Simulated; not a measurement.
## Deformation potentials of WS2 (Tungstenite) by GW

Does the cheap functional get the change of gap under strain right for WS2 (Tungstenite)?

Calculated with an electronic-structure code; a semilocal functional, HSE06 and G0W0, plane waves, PAW.

**1. The starting structure**

It takes space group P6_3/mmc (No. 194, hexagonal). Conventional cell: a = 3.153 Å, b = 3.153 Å, c = 12.323 Å, α = 90.00°, β = 90.00°, γ = 120.00°. Nearest to W lie 6 S at 2.40 Å. Nearest to S lie 3 W at 2.40 Å. Farther neighbours and most contacts between anions are not listed.

The start is a cell from the Crystallography Open Database. Spin-orbit coupling is left out unless a step names it.

**2. Unstrained: relaxing the ions**

A relaxation at this level of theory: leftover forces would pass straight into the levels.

This step: DFT, PBE, plane waves, PAW; PAW set soft_1.

input.yaml

```yaml
crystal:
  lattice:
    - [3.1532, 0.0, 0.0]
    - [-1.5766, 2.7307513032, 0.0]
    - [0.0, 0.0, 12.323]
  atoms:
    - { symbol: W, position: [0.3333333333, 0.6666666667, 0.25] }
    - { symbol: W, position: [0.6666666667, 0.3333333333, 0.75] }
    - { symbol: S, position: [0.3333333333, 0.6666666667, 0.6225] }
    - { symbol: S, position: [0.6666666667, 0.3333333333, 0.1225] }
    - { symbol: S, position: [0.3333333333, 0.6666666667, 0.8775] }
    - { symbol: S, position: [0.6666666667, 0.3333333333, 0.3775] }
kpoints:
  mp_grid: { grid: [9, 9, 2] }
hamiltonian:
  xc: pbe
  pseudopotentials: { kind: paw, paw: { folder: soft_1 } }
scf:
  occupations: { method: fermi_dirac, width: 0.02 }
relax:
  f_tol: 0.01
```

On the command line:

```sh
> dft run input.yaml --threads 4 --pin off --max-ram 138240MiB --backend cuda --events-out ev --progress --plain --runs-dir out --devices 1 --max-vram 26GiB
```

Numbers of over 12 decimals in the logs are rounded to 6 here.

Log:

```text
GPUs: using 1 of 1 available (devices: 1).
Engine: dft, x86_64-unknown-linux-gnu
Pseudopotentials: kind: paw
Pseudopotential: W, paw, valence charge 14, recommended cutoff 420 eV (normal), soft_1/W.paw
Pseudopotential: S, paw, valence charge 6, recommended cutoff 420 eV (normal), soft_1/S.paw
Functional definition: PBE
  parameter kappa = 0.804
  parameter beta = 0.066725
  exchange = pbe_x(kappa = kappa, mu = beta*pi^2/3)
  correlation = pbe_c(beta = beta)
device memory: the entry about to start is reckoned to put 1.3 GiB on a device that reports 25.8 GiB free
GPU FFT provider: cuFFT
GPU libraries: cuBLAS 13.8.2, cuFFT 12.4.0, cuSOLVER 12.3.4
Crystal: 6 atoms, lattice volume = 106.108 Å³
Basis set: ecut = 420 eV, 2057 PW (Γ), exchange–correlation on 48×48×180 points (8 copies of the dense FFT grid, shifted against one another)
Bands: 32, of which v1, the nominal top of the filled ones, is band 26 counted from 1 (25 counted from 0)
Symmetry: 24 space group operations
Space group: P63/mmc (ITA 194), of the structure as read, at distance tolerance 4.7e-5 Å
k-points: 24 of 162
Non-local potential: W, projectors of the file, l = 0: 3, l = 1: 2, l = 2: 2, l = 3: 1
Non-local potential: S, projectors of the file, l = 0: 2, l = 1: 2, l = 2: 1
PAW form: soft (Blöchl's): semilocal exchange-correlation on the pseudo side does not see the compensation charge
PAW one-centre angular grid: W, 590 points (default); XC on 64 Gauss nodes
PAW one-centre angular grid: S, 110 points (default); XC on 64 Gauss nodes
Initial density: superposition of atomic densities (chi_scale 0.1, normalization cell, long waves kept (reshape's long-wave potential 0.03 eV rms))
Initial wavefunctions: pseudopotential atomic-orbital guess
GPU buffer pool allocated for 51840 grid points (all kernels)
GPU transforms: local potential and band sums: pruned to the plane-wave sphere, on 24×24×90
Functional: x = pbe(κ = 0.804, μ = 0.219515), c = pbe(β = 0.066725)
SCF iter   1: F=—  HF=-24385.760612 eV  |F-HF|=—  |Δ(HF+E_count)|=         —  Δρ=4.14e-2  dr2=2.93e0  ethr=3.10e-3  ⟨swp⟩=8.1  Hψ=4329  notcnv=0
preconditioner: auto → Resta (q_TF=auto, 2.423 Å⁻¹)  ε∞=7.3  [insulator: Δε(μ)=0.956 eV  Ē_g=8.598 eV  σ=0.020 eV  W_gap=1.00  n_scr=26 (ndim 8)  ℏωp=21.6 eV  f_vac=0.001  D(μ)=0.00/eV (n_scr^D=0)  ε∞_Penn≈7.3]
SCF iter   2: F=—  HF=-24385.170450 eV  |F-HF|=—  |Δ(HF+E_count)|=   5.90e-1  Δρ=2.35e-2  dr2=9.57e-1  ethr=3.10e-3  ⟨swp⟩=3.1  Hψ=1390  notcnv=0
SCF iter   3: F=—  HF=-24384.933100 eV  |F-HF|=—  |Δ(HF+E_count)|=   2.37e-1  Δρ=4.15e-3  dr2=1.91e-2  ethr=1.84e-3  ⟨swp⟩=3.1  Hψ=1372  notcnv=0
SCF iter   4: F=—  HF=-24384.938481 eV  |F-HF|=—  |Δ(HF+E_count)|=   5.38e-3  Δρ=1.74e-3  dr2=1.58e-2  ethr=3.68e-5  ⟨swp⟩=3.1  Hψ=1654  notcnv=0
SCF iter   5: F=—  HF=-24384.936640 eV  |F-HF|=—  |Δ(HF+E_count)|=   1.84e-3  Δρ=7.75e-4  dr2=1.57e-3  ethr=3.04e-5  ⟨swp⟩=2.2  Hψ=1110  notcnv=0
SCF iter   6: F=—  HF=-24384.937108 eV  |F-HF|=—  |Δ(HF+E_count)|=   4.68e-4  Δρ=3.61e-4  dr2=1.69e-4  ethr=3.01e-6  ⟨swp⟩=2.5  Hψ=1331  notcnv=0
SCF iter   7: F=—  HF=-24384.937174 eV  |F-HF|=—  |Δ(HF+E_count)|=   6.63e-5  Δρ=8.69e-5  dr2=1.24e-5  ethr=3.24e-7  ⟨swp⟩=2.0  Hψ=1127  notcnv=0
SCF iter   8: F=-24384.937186 eV  HF=-24384.937186 eV  |F-HF|=1.74e-7  |Δ(HF+E_count)|=   1.18e-5  Δρ=1.52e-5  dr2=2.96e-7  ethr=4.81e-9  ⟨swp⟩=5.9  Hψ=3145  notcnv=0
SCF 1 converged in 8 iterations: F = -24384.937186 eV  dr2 = 2.96e-7
[...]
relax step   1: F+E_penalty+E_count = -24384.93718640 eV  Δ(F+E_penalty+E_count) = +0.000e0 eV  max|allowed force component| = 1.137e-1 eV/Å  Δτ_max = 0.0000 Å  (8 SCF iters, dr2 threshold 2.50e-6 eV, accepted)
[...]
relax step   2: F+E_penalty+E_count = -24384.93804272 eV  Δ(F+E_penalty+E_count) = -8.563e-4 eV  max|allowed force component| = 6.312e-2 eV/Å  Δτ_max = 0.0086 Å  (4 SCF iters, dr2 threshold 8.08e-7 eV, accepted)
[...]
relax step   4: F+E_penalty+E_count = -24384.93843108 eV  Δ(F+E_penalty+E_count) = +6.439e-10 eV  max|allowed force component| = 2.129e-4 eV/Å  Δτ_max = 0.0000 Å  (2 SCF iters, accepted)
SCF converged after 2 iterations
Free energy (F): -24384.938431 eV
Harris-Foulkes:  -24384.938431 eV  (|F-HF|=9.39e-10)
Internal energy: -24384.938431 eV  (E = F + TS)
E sigma→0 (E₀):  -24384.938431 eV
Fermi energy:    12.219402 eV
--- Per-component energies (eV) ---
  E_band       = -372.643953
  E_kinetic    = 1270.026664
  E_local      = -3383.925237  (includes V_loc(G=0)·N_el)
  E_nonlocal   = 87.766191
  E_hartree    = 1405.961209
  E_xc         = -892.588331
  E_vxc        = -795.837275  (∫ρ·V_xc dr)
  E_paw        = -19589.464055  (= ΣΔE_a)
  E_vpaw       = -362.600061  (= ΣTr[D̂ρ^β])
  E_aug_tail   = 0.000309  (compensation charges beyond the density's cutoff)
  E_ewald      = -3282.715179
  E_smearing   = -0.000000  (= −TS)
  E_closure    = 0.000000  (closes the sum)
  Σ components = -24384.938431   (vs F -24384.938431, Δ=0.00e0)
--- Forces (eV/Å), atoms counted from 1 ---
  atom   1  W      0.00000000    -0.00000000     0.00000000
  atom   2  W      0.00000000     0.00000000    -0.00000000
  atom   3  S     -0.00000000    -0.00000000    -0.00021293
  atom   4  S     -0.00000000     0.00000000    -0.00021293
  atom   5  S     -0.00000000    -0.00000000     0.00021293
  atom   6  S      0.00000000     0.00000000     0.00021293
  max |Σ_I F_I| component: 9.25e-18 eV/Å
--- Relaxed structure (4 steps of the walk, 4 accepted, 0 SCFs on fresh bases) ---
  F+E_penalty+E_count = -24384.93843108 eV   max|allowed force component| = 2.129e-4 eV/Å
  atoms:
    - { symbol: W, position: [0.333333, 0.666667, 0.25] }
    - { symbol: W, position: [0.666667, 0.333333, 0.75] }
    - { symbol: S, position: [0.333333, 0.666667, 0.622056] }
    - { symbol: S, position: [0.666667, 0.333333, 0.122056] }
    - { symbol: S, position: [0.333333, 0.666667, 0.877944] }
    - { symbol: S, position: [0.666667, 0.333333, 0.377944] }
```

Elapsed: 6.4 s, on 1 × NVIDIA H100 80GB HBM3 (shared by 3 runs) with 4 threads of AMD EPYC 7R13 (Zen 3), shared host; peak memory 0.96 GiB.

Relaxation path:

| step | energy less that of the first step (eV) | largest force component (eV/Å) |
| --- | --- | --- |
| 1 | 0.0000 | 0.1137 |
| 2 | -0.0009 | 0.0631 |
| 3 | -0.0012 | 0.0002 |
| 4 | -0.0012 | 0.0002 |

The run keeps the 24 symmetry operations that it works with, so distortions that break them were not tested.

**3. Unstrained: PBE**

input.yaml

```yaml
crystal:
  lattice:
    - [3.1532, 0.0, 0.0]
    - [-1.5766, 2.7307513032, 0.0]
    - [0.0, 0.0, 12.323]
  atoms:
    - { symbol: W, position: [0.3333333333, 0.6666666667, 0.25] }
    - { symbol: W, position: [0.6666666667, 0.3333333333, 0.75] }
    - { symbol: S, position: [0.3333333333, 0.6666666667, 0.6220557774] }
    - { symbol: S, position: [0.6666666667, 0.3333333333, 0.1220557774] }
    - { symbol: S, position: [0.3333333333, 0.6666666667, 0.8779442226] }
    - { symbol: S, position: [0.6666666667, 0.3333333333, 0.3779442226] }
kpoints:
  mp_grid: { grid: [12, 12, 2] }
  band_path:
    path:
      - [0.0, 0.0, 0.0]
      - [0.5, 0.0, 0.0]
      - [0.33333333, 0.33333333, 0.0]
      - [0.0, 0.0, 0.5]
      - [0.5, 0.0, 0.5]
      - [0.33333333, 0.33333333, 0.5]
      - [0.1666666667, 0.1666666667, 0.0]
    npoints: 1
hamiltonian:
  xc: pbe
  pseudopotentials: { kind: paw, paw: { folder: soft_1 } }
scf:
  occupations: { method: fermi_dirac, width: 0.02 }
  n_extra_bands: 6
output:
  eigenvalues: true
  forces: true
  stress: true
```

Log:

```text
[...]
GPUs: using 1 of 1 available (devices: 1).
[...]
GPU FFT provider: cuFFT
GPU libraries: cuBLAS 13.8.2, cuFFT 12.4.0, cuSOLVER 12.3.4
Crystal: 6 atoms, lattice volume = 106.108 Å³
Basis set: ecut = 420 eV, 2057 PW (Γ), exchange–correlation on 48×48×180 points (8 copies of the dense FFT grid, shifted against one another)
Bands: 32, of which v1, the nominal top of the filled ones, is band 26 counted from 1 (25 counted from 0)
Symmetry: 24 space group operations
[...]
k-points: 38 of 288
[...]
GPU buffer pool allocated for 51840 grid points (all kernels)
[...]
SCF iter   1: F=—  HF=-24385.759547 eV  |F-HF|=—  |Δ(HF+E_count)|=         —  Δρ=4.12e-2  dr2=2.93e0  ethr=3.10e-3  ⟨swp⟩=9.0  Hψ=6845  notcnv=0
[...]
SCF iter   9: F=-24384.938746 eV  HF=-24384.938746 eV  |F-HF|=2.73e-9  |Δ(HF+E_count)|=   1.68e-7  Δρ=1.54e-6  dr2=2.77e-9  ethr=1.92e-10  ⟨swp⟩=8.5  Hψ=5797  notcnv=0
SCF 1 converged in 9 iterations: F = -24384.938746 eV  dr2 = 2.77e-9
[...]
NSCF: frozen V_eff on 7 k-points
SCF converged after 9 iterations
Free energy (F): -24384.938746 eV
[...]
Internal energy: -24384.938746 eV  (E = F + TS)
E sigma→0 (E₀):  -24384.938746 eV
Fermi energy:    12.172882 eV
[...]
--- Forces (eV/Å), atoms counted from 1 ---
  atom   1  W      0.00000000    -0.00000000     0.00000000
  atom   2  W      0.00000000     0.00000000    -0.00000000
  atom   3  S      0.00000000    -0.00000000     0.00027764
  atom   4  S      0.00000000     0.00000000     0.00027764
  atom   5  S     -0.00000000    -0.00000000    -0.00027764
  atom   6  S      0.00000000     0.00000000    -0.00027764
  max |Σ_I F_I| component: 5.32e-17 eV/Å
--- Stress (GPa, compression-positive) ---
        4.019291       0.000000      -0.000000
        0.000000       4.019291       0.000000
       -0.000000       0.000000       3.369685
  P = ⅓ Tr σ = 3.8028 GPa (38.028 kbar)
--- Band table (eV; the first three rows and the last of 38) ---
  k-point 0: bands = [... 22 lower, 9.5556, 10.2056, 10.4739, 11.7046, 14.0287, 14.0287, 14.0403, 14.0403, ... 2 higher]
  k-point 1: bands = [... 22 lower, 9.5280, 9.5280, 11.3881, 11.3881, 14.0199, 14.0199, 14.0199, 14.0199, ... 2 higher]
  k-point 2: bands = [... 22 lower, 9.5498, 10.3749, 10.4900, 11.4807, 13.8855, 13.9289, 13.9470, 13.9889, ... 2 higher]
  k-point 37: bands = [... 22 lower, 8.5991, 8.5991, 11.0706, 11.0706, 13.0406, 13.0406, 14.2793, 14.2793, ... 2 higher]
```

It took 5.6 s on 1 × NVIDIA H100 80GB HBM3 (shared by 3 runs) with 4 threads; peak memory 0.92 GiB; 5.1 s of CPU time.

Numbers from this step:

```
pressure             : 3.803 GPa
gap                  : 0.9723 eV
valence top at       : Γ
conduction bottom at : k = (0.167, 0.167, 0.000)
least direct gap     : 1.852 eV
```

The gap is indirect, with the least direct gap 0.88 eV higher.

**4. Unstrained: G0W0**

Now the one-shot GW correction: screening in the RPA, then the self-energy of the levels asked for. This step takes PAW set soft_1 files.

This step: G0W0 on PBE, plane waves, PAW; PAW set soft_1.

input.yaml, the sections that differ from step 3:

```yaml
kpoints:
  mp_grid: { grid: [6, 6, 2] }
scf:
  occupations: { method: fixed }
gw:
  n_empty_bands: 399
  ecut_chi: 140
  qp_bands: [v2, c2]
  qp_kpoints: band_edges
  screening: { model: contour_deformation }
# crystal, hamiltonian: as in step 3
# output: removed
```

Log:

```text
GPUs: using 1 of 1 available (devices: 1).
[...]
GPU FFT provider: cuFFT
GPU libraries: cuBLAS 13.8.2, cuFFT 12.4.0, cuSOLVER 12.3.4
Crystal: 6 atoms, lattice volume = 106.108 Å³
Basis set: ecut = 420 eV, 2057 PW (Γ)
Bands: 32, of which v1, the nominal top of the filled ones, is band 26 counted from 1 (25 counted from 0)
Symmetry: 24 space group operations
[...]
k-points: 14 of 72
[...]
GPU buffer pool allocated for 51840 grid points (all kernels)
[...]
SCF iter   1: F=—  HF=-24385.756019 eV  |F-HF|=—  |Δ(HF+E_count)|=         —  Δρ=4.10e-2  dr2=2.89e0  ethr=3.10e-3  ⟨swp⟩=4.8  Hψ=2062  notcnv=0  defer=29
[...]
SCF iter   9: F=-24384.935387 eV  HF=-24384.935387 eV  |F-HF|=3.32e-9  |Δ(HF+E_count)|=   4.59e-7  Δρ=1.84e-6  dr2=2.99e-9  ethr=1.92e-10  ⟨swp⟩=7.1  Hψ=1807  notcnv=0
SCF 1 converged in 9 iterations: F = -24384.935387 eV  dr2 = 2.99e-9
[...]
NSCF: frozen V_eff on 14 k-points, pencils in batches of 32, up to order 128
[...]
G₀W₀ screening: q 1/14
[... further progress lines ...]
SCF converged after 9 iterations
Free energy (F): -24384.935387 eV
[...]
Internal energy: -24384.935387 eV  (E = F + TS)
E sigma→0 (E₀):  -24384.935387 eV
Fermi energy:    11.704205 eV
[...]
--- Band table (eV; the first three rows and the last of 14) ---
  k-point 0: bands = [... 22 lower, 9.5555, 10.2052, 10.4736, 11.7042, 14.0289, 14.0289, 14.0405, 14.0405, ... 2 higher]
  k-point 1: bands = [... 22 lower, 9.5280, 9.5280, 11.3877, 11.3877, 14.0201, 14.0201, 14.0201, 14.0201, ... 2 higher]
  k-point 2: bands = [... 22 lower, 9.4001, 10.2515, 10.4457, 10.8693, 13.2725, 13.7120, 13.8836, 13.9479, ... 2 higher]
  k-point 13: bands = [... 22 lower, 8.5989, 8.5989, 11.0723, 11.0723, 13.0409, 13.0409, 14.2795, 14.2795, ... 2 higher]
--- G₀W₀: contour deformation, 7 samples at zero and on the imaginary axis and 1 off it, 72 q-points, 399 empty bands' worth ---
  eigenvalues of the whole cell's RPA ε∞ on this k-mesh (on a slab, of 1 + 4πα/V) = 5.9873, 13.9634, 13.9634; static W/v taken at q = 0 is 0.074971
  bands read: the sum over 425 bands ends inside a degenerate multiplet in 8 slots, whose members it reads at an even weight; the widest, k=0: bands 425 to 426 (counted from 1) at 1/2 each
  gw.qp_kpoints: band_edges: 10 of 14 stored k-points solved, in 1 pass; an edge of the gap read off the rows below is read off those points alone
    valence top: of the k-points left out ik 6 came nearest to being solved in a further pass, in band 26 (counted from 1, as in the quasiparticle table): it holds the edge there only if its correction is more favourable than any solved in that band by at least 1.511 eV; those differ by 0.068 eV
    conduction bottom: of the k-points left out ik 4 came nearest to being solved in a further pass, in band 27 (counted from 1, as in the quasiparticle table): it holds the edge there only if its correction is more favourable than any solved in that band by at least 0.690 eV; those differ by 0.150 eV
    ik  band        ε_KS         Σx   Σc(E_QP)       V_xc       Z   E_QP_lin       E_QP  E_QP is
     0    25     10.4736   -18.2779     1.0030   -16.9819  0.7505    10.1792    10.1806  root
     0    26     11.7042   -19.4888     0.4609   -18.7994  0.7562    11.4752    11.4757  root
     0    27     14.0289   -13.7657    -4.3435   -18.4152  0.7572    14.3364    14.3349  root
     0    28     14.0289   -13.7657    -4.3435   -18.4152  0.7572    14.3364    14.3349  root
     1    25     11.3877   -19.1988     0.7270   -18.2008  0.7565    11.1159    11.1167  root
     1    26     11.3877   -19.1988     0.7270   -18.2008  0.7565    11.1159    11.1167  root
     1    27     14.0201   -13.7276    -4.3146   -18.3379  0.7563    14.3172    14.3158  root
     1    28     14.0201   -13.7276    -4.3146   -18.3379  0.7563    14.3172    14.3158  root
[...]
13    25     11.0723   -18.8349     0.5259   -18.0590  0.7592    10.8216    10.8223  root
    13    26     11.0723   -18.8349     0.5259   -18.0590  0.7592    10.8216    10.8223  root
    13    27     13.0409   -15.7442    -3.9379   -19.9271  0.7571    13.2866    13.2858  root
    13    28     13.0409   -15.7442    -3.9379   -19.9271  0.7571    13.2866    13.2858  root
```

Run time: 23 s. Hardware: 1 × NVIDIA H100 80GB HBM3 (shared by 3 runs) with 4 threads; peak memory 1.6 GiB; 38 s of CPU time.

This step gave:

```yaml
bands_summed: 425
rpa_eps_infinity_on_this_mesh_eigenvalues: 5.987, 13.96, 13.96
plane_waves_in_the_screening_matrix: 341
q_points_in_the_mesh: 72
g0w0_gap_on_the_mesh: 1.359 eV
k_of_the_valence_top: 0, 0, 0
k_of_the_conduction_bottom: 0.1667, 0.1667, 0
starting_gap_on_the_mesh: 0.9735 eV
z_at_the_valence_top: 0.7562
z_at_the_conduction_bottom: 0.7675
least_direct_g0w0_gap_on_the_computed_points: 2.331 eV
```

The gap on the mesh goes from 0.97 eV to 1.36 eV, a correction of +0.39 eV. Between the two edge states, bare exchange in place of the xc potential would open the gap by 4.62 eV, and correlation takes back 4.23 eV.

**5. Unstrained: HSE06**

HSE06 mixes in a quarter of exact exchange at short range. Exchange couples all pairs of k points, which makes a full band path dear, so levels are read on the mesh and at chosen points.

This step: DFT, HSE06, plane waves, PAW; PAW set soft_1.

Changes to input.yaml since step 4:

```diff
@@ -14,4 +14,14 @@
   mp_grid: { grid: [6, 6, 2] }
+  band_path:
+    path:
+      - [0.0, 0.0, 0.0]
+      - [0.5, 0.0, 0.0]
+      - [0.33333333, 0.33333333, 0.0]
+      - [0.0, 0.0, 0.5]
+      - [0.5, 0.0, 0.5]
+      - [0.33333333, 0.33333333, 0.5]
+      - [0.1666666667, 0.1666666667, 0.0]
+    npoints: 1
 hamiltonian:
-  xc: pbe
+  xc: hse06
   pseudopotentials: { kind: paw, paw: { folder: soft_1 } }
@@ -19,7 +29,8 @@
   occupations: { method: fixed }
-gw:
-  n_empty_bands: 399
-  ecut_chi: 140
-  qp_bands: [v2, c2]
-  qp_kpoints: band_edges
-  screening: { model: contour_deformation }
+  n_extra_bands: 6
+output:
+  eigenvalues: true
+  write_density: true
+  write_potential: true
+  elf: true
+  volumetric_format: npy
```

Log:

```text
[...]
GPUs: using 1 of 1 available (devices: 1).
[...]
davidson cushion auto → on  (no smearing: the cushion is to keep the highest requested band from converging to the state above it; pin scf.eigensolver.cushion to override)
[...]
GPU FFT provider: cuFFT
GPU libraries: cuBLAS 13.8.2, cuFFT 12.4.0, cuSOLVER 12.3.4
Crystal: 6 atoms, lattice volume = 106.108 Å³
Basis set: ecut = 420 eV, 2057 PW (Γ)
Bands: 32, of which v1, the nominal top of the filled ones, is band 26 counted from 1 (25 counted from 0)
Symmetry: 24 space group operations
[...]
k-points: 14 of 72
[...]
GPU buffer pool allocated for 51840 grid points (all kernels)
[...]
SCF iter   1: F=—  HF=-24385.686573 eV  |F-HF|=—  |Δ(HF+E_count)|=         —  Δρ=4.25e-2  dr2=2.84e0  ethr=1.00e-1  ⟨swp⟩=3.9  Hψ=1368  notcnv=0
[...]
hybrid outer 2: dexx = +1.538e-6 eV, tail = 1.26e-7 eV, Δε = 1.78e-3 eV (about 1.14e-4 eV left of the loop's levels)
[...]
hybrid SCF converged: 2 outer / 9 inner (+6 warm-up), last move |dexx| = 1.54e-6 eV, tail = 1.26e-7 eV
Stability not checked: this state was not tested for a lower state beside it, because the functional holds exact exchange (a hybrid, or Hartree-Fock), whose exchange loop this test does not read (fock_operator; see scf.lower_state_search)
Free energy (F): -24388.901796 eV
Frozen-core exchange: fock
[...]
Internal energy: -24388.901796 eV  (E = F + TS)
E sigma→0 (E₀):  -24388.901796 eV
Fermi energy:    11.380667 eV
[...]
--- Band table (eV; the first three rows and the last of 14) ---
  k-point 0: bands = [... 22 lower, 8.9823, 9.5750, 10.0390, 11.3807, 14.3879, 14.3879, 14.4026, 14.4026, ... 2 higher]
  k-point 1: bands = [... 22 lower, 8.9504, 8.9504, 11.0130, 11.0130, 14.3854, 14.3854, 14.3854, 14.3854, ... 2 higher]
  k-point 2: bands = [... 22 lower, 8.7390, 9.6297, 9.9796, 10.4564, 13.5361, 13.9970, 14.2507, 14.2592, ... 2 higher]
  k-point 13: bands = [... 22 lower, 7.8052, 7.8052, 10.7132, 10.7132, 13.1881, 13.1881, 14.6849, 14.6849, ... 2 higher]
```

It took 21 s on 1 × NVIDIA H100 80GB HBM3 (shared by 3 runs) with 4 threads; peak memory 1.3 GiB.

This step gave:

```yaml
gap: 1.496 eV
valence_top_at: Γ
conduction_bottom_at: k = (0.167, 0.167, 0.000)
least_direct_gap: 2.350 eV
exact_exchange_fraction: 0.25
```

The gap stands +0.52 eV against PBE.

[end of part 1 of 4]

[Paths, hosts, dates, memory and timing lines, banners, echoed tables and standing remarks are left out of the program output.]

[Logs are printed without paths, hosts, clocks, repeated set-up lines and the standing remarks that a program may print on its own settings, such as how far it seeks lower states.]

[Runs of the session that timed out or met a known fault of the program may be left out.]

[Cells called generated may have been cut or substituted from an entry of the Crystallography Open Database or the Materials Project.]

[Hosts, paths, dates, database ids (printed as entryN), source tags and the programs' standing remarks are cut or masked in the printed files.]
